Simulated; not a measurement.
Na2CdH4S2O10 — O-17 NMR of the central transition

Cell: a structure deposited in the COD, ions relaxed with PBE at fixed cell.

Space group P2_1/c (No. 14); a = 5.9080, b = 13.0330, c = 5.5670 Å, β = 106.03°.

```csv
site,Wyckoff,site symmetry,x,y,z
Na,4e,1,0.5839,0.1163,0.2655
Cd,2a,-1,0.0000,0.0000,0.0000
H7,4e,1,0.6777,0.1632,0.8252
H11,4e,1,0.9079,0.2124,0.0084
S,4e,1,0.2427,0.1188,0.5846
O19,4e,1,0.2504,0.0409,0.3865
O23,4e,1,0.2938,0.0625,0.8309
O27,4e,1,0.0089,0.1684,0.5268
O31,4e,1,0.8044,0.1506,0.9831
O35,4e,1,0.4359,0.1943,0.5968
```

One atom of each set is listed.

Computed with an electronic-structure code: DFT, r2SCAN, plane waves and PAW, scalar-relativistic, 500 eV cutoff, Γ-centred 4×2×4 k-points, Fermi–Dirac smearing 0.02 eV.

O-17 has I = 5/2 and Q = -25.58 mb (Pyykkö 2018); at 21.1 T its Larmor frequency is ν₀ = 121.8 MHz. Only the quadrupole interaction is simulated: positions count from each site's isotropic chemical shift, and J coupling is left out, as are shift anisotropy and dipolar coupling, which fast spinning averages.

(1) Simulate the second-order pattern (fast magic-angle spinning, Gaussian broadening 0.4 kHz) of site O35 (1 S at 1.49 Å; also 1 H at 1.68 Å, 2 Na at 2.47–2.70 Å).

Answers

(1) The calculation gives C_Q = -8.76 MHz and η = 0.11, so ν_Q = 1.31 MHz and the centre of gravity lies at -31.2 ppm (-3.80 kHz).

(offset (kHz), height): (-9.909, 0), (-9.668, 1), (-9.427, 4), (-9.187, 6), (-8.946, 6), (-8.705, 6), (-8.464, 7), (-8.224, 7), (-7.983, 7), (-7.742, 7), (-7.501, 7), (-7.261, 7), (-7.020, 8), (-6.779, 8), (-6.539, 10), (-6.298, 24), (-6.057, 52), (-5.816, 78), (-5.576, 82), (-5.335, 66), (-5.094, 56), (-4.853, 51), (-4.613, 48), (-4.372, 46), (-4.131, 46), (-3.891, 45), (-3.650, 46), (-3.409, 46), (-3.168, 48), (-2.928, 50), (-2.687, 53), (-2.446, 57), (-2.205, 65), (-1.965, 81), (-1.724, 100), (-1.483, 93), (-1.242, 65), (-1.002, 26), (-0.761, 3), (-0.520, 0)

At O35 V_zz points along its bond to S (within 3°).

The largest force is 0.7 eV/Å, so the atoms aren't at the calculated equilibrium and relaxing them would move these values. Without spin–orbit coupling (the program notes it for Cd) the gradients can shift by some per cent, and by up to a factor of two, as the program warns. The entry's hydrogen positions were far off; the other atoms hardly move on relaxation.

The run behind this (38 atoms in its input) took 78 s on 4 threads of Arm Neoverse V1. The command was `dft run input.yaml --threads 4 --pin off --max-ram 8192MiB --backend cpu --events-out ev --progress --plain --runs-dir out`. The host was shared with other jobs. The program was a development build.
